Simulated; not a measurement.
Elements on the sites of an ideal fcc lattice, at a guessed lattice constant:

```
Be Al Ca
1.0
    -4.24879    4.24879   -4.24879
     4.24879    4.24879    4.24879
     4.24879   -4.24879   -4.24879
Be Al Ca
1 13 2
Cartesian
  2.1244 4.2488 -2.1244
  2.1244 -2.1244 -4.2488
  4.2488 -2.1244 -2.1244
  0.0000 0.0000 -4.2488
  2.1244 2.1244 -4.2488
  2.1244 0.0000 -2.1244
  4.2488 2.1244 -2.1244
  4.2488 0.0000 0.0000
  -2.1244 2.1244 -4.2488
  0.0000 0.0000 0.0000
  2.1244 2.1244 0.0000
  4.2488 2.1244 2.1244
  -2.1244 4.2488 -2.1244
  0.0000 4.2488 0.0000
  0.0000 2.1244 -2.1244
  2.1244 4.2488 2.1244
```

Cell and atoms were relaxed without symmetry on coarser meshes and computed once more. These are results of DFT PBE, scalar-relativistic, plane waves, PAW, not measurements.

Plane waves to 420 eV, a k mesh through Γ of 5×7×5 on the computed 16-atom cell and Gaussian smearing (0.10 eV); no spin polarisation.

The relaxation ran on 2×2×2 (shifted) and then 4×4×4 k points with a smearing of 0.1 eV, from sites shaken by 0.02 Å.

Problem. What does the relaxation give?

Solution. A volume of 19.18 Å³/atom and no gap on the mesh. It lies 0.00 eV/atom above the elements' standard states (static lattices, no corrections for gases). The atoms leave their sites by 0.96 Å (root mean square) and 1.49 Å at most, and the cell stretches by up to 11.9 % at fixed volume, so the lattice hasn't survived.

```xyz
16
Lattice="-3.9923 4.4893 -3.7835 3.5920 4.5431 4.1883 4.5093 -4.9344 -4.6706" Properties=species:S:1:pos:R:3 pbc="T T T"
Be    2.2001    5.2564   -1.1219
Al    5.9261    1.6522    0.1352
Al    4.0969   -1.8506   -2.0964
Al    3.6899    3.3742   -0.4326
Al    2.1292    1.0498   -5.1026
Al    1.8795   -0.3743   -2.7700
Al    3.9429    1.7166   -3.0654
Al    3.4197    0.5554   -0.7076
Al   -2.0342    2.6862   -4.1184
Al    0.2172   -0.1097   -7.0296
Al    1.4160    2.0659    0.5131
Al   -0.1098    6.1832   -1.9290
Al    2.6181   -1.3678   -6.2588
Al    0.0879    4.4045    0.1527
Ca    1.0521    2.9728   -2.7062
Ca    2.3881    4.6180    2.4780
```

The final mesh leaves forces up to 0.09 eV/Å and stresses up to 0.7 GPa: the relaxation ran on a coarser mesh, so the cell's shape, its bonds and its energy belong partly to that mesh.

Cost: 2 runs of about 5 core-minutes in all (earlier runs that led there not counted), on Intel Xeon Platinum 8375C (Ice Lake) (shared hosts).